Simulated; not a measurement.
**Cost of a DFT run on Si2N2O**

```yaml
crystal:
  lattice:
    - [4.4345, -2.7465, 0.0]
    - [4.4345, 2.7465, 0.0]
    - [0.0, 0.0, 4.849]
  atoms:
    - { symbol: Si, position: [0.0228910308, 0.3285840189, 0.2762139106] }
    - { symbol: Si, position: [0.9771089692, 0.6714159811, 0.7762139106] }
    - { symbol: Si, position: [0.6714159811, 0.9771089692, 0.2762139106] }
    - { symbol: Si, position: [0.3285840189, 0.0228910308, 0.7762139106] }
    - { symbol: "N", position: [0.0887238326, 0.3394986373, 0.6234382977] }
    - { symbol: "N", position: [0.9112761674, 0.6605013627, 0.1234382977] }
    - { symbol: "N", position: [0.6605013627, 0.9112761674, 0.6234382977] }
    - { symbol: "N", position: [0.3394986373, 0.0887238326, 0.1234382977] }
    - { symbol: O, position: [0.7755287608, 0.2244712392, 0.2166955834] }
    - { symbol: O, position: [0.2244712392, 0.7755287608, 0.7166955834] }
kpoints:
  mp_grid: { grid: [7, 7, 6] }
scf:
  occupations: { method: fermi_dirac, width: 0.02 }
hamiltonian:
  xc: r2scan
  pseudopotentials: { kind: paw }
output:
  forces: true
  stress: true
  populations: true
  efg:
    quadrupole_moments_barn: { "N": 0.02044, O: -0.02558 }
    contact_densities: true
  write_density: true
  write_potential: true
  elf: true
  volumetric_format: npy
```

```sh
dft run input.yaml --threads 4 --pin off --max-ram 8192MiB --backend cpu --events-out ev --progress --plain --runs-dir out
```

It runs on 4 threads of Intel Xeon Platinum 8488C (Sapphire Rapids) (x86_64; 16 cores open to the job, memory cap 8.0 GiB, no GPU), a shared host with a load of 0.5 a core.

**Question.** How much time and memory should be set aside?

**Answer.** About 16 s of wall time (60 s of CPU time) and 0.78 GiB. The run holds 48 valence electrons in 34 bands, about 2971 plane waves a k-point and 64 irreducible k-points, and took 7 SCF iterations. Times on a shared host vary by tens of per cent.
